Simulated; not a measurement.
All numbers below come from an electronic-structure code, DFT PBE, scalar-relativistic, plane waves, PAW. Settings: cutoff 420 eV, Γ-centred meshes spaced at most about 0.3 Å⁻¹, and about 0.25 Å⁻¹ or finer for metals (2π included), Gaussian smearing. No spin polarisation.

These are static total energies at zero pressure.

Two relaxed structures of Si2Cl:

A.

```yaml
crystal:
  lattice:
    - [3.44701, 0.00000, 0.00000]
    - [-1.72350, 2.98520, 0.00000]
    - [0.00000, 0.00000, 7.35744]
  atoms:
    - { symbol: Si, position: [0.33333, 0.66667, 0.92824] }
    - { symbol: Si, position: [0.66667, 0.33333, 0.73867] }
    - { symbol: Cl, position: [0.33333, 0.66667, 0.20809] }
```

B.

```yaml
crystal:
  lattice:
    - [1.94039, 1.12029, 5.50037]
    - [-1.94039, 1.12029, 5.50037]
    - [0.00000, -2.24057, 5.50037]
  atoms:
    - { symbol: Si, position: [0.14578, 0.14578, 0.14578] }
    - { symbol: Si, position: [0.85422, 0.85422, 0.85422] }
    - { symbol: Cl, position: [0.00000, 0.00000, 0.00000] }
```

**Question.** Which is lower in energy, and by how much?

**Answer.** B is lower, by 141 meV/atom. A has space group P3m1 (No. 156), 25.2 Å³/atom and no gap on its mesh; B has space group R-3m (No. 166), 23.9 Å³/atom and no gap. Counting Cl atoms around Si (those within 1.25 times the shortest such distance or 1.15 times the sum of covalent radii, 1.27 where that leaves under three; a plus sign parts nearer from farther groups; the shortest distance is added where it exceeds 1.18 times the sum of covalent radii; a slash parts the counts of unlike sites), A has Si 1/3+3 from 4.0 Å and B has Si 1. A and B both hold Si–Si nets. Both come from invented guesses.

Weakly bound directions are ill-defined at this level, which has no dispersion term (P3m1), and this can change margins and order among such cells. In P3m1, R-3m an odd number of electrons in the primitive cell allows no gap without spin; a larger cell or a magnetic state could open one. Cells relaxed within their symmetry can be saddle points.
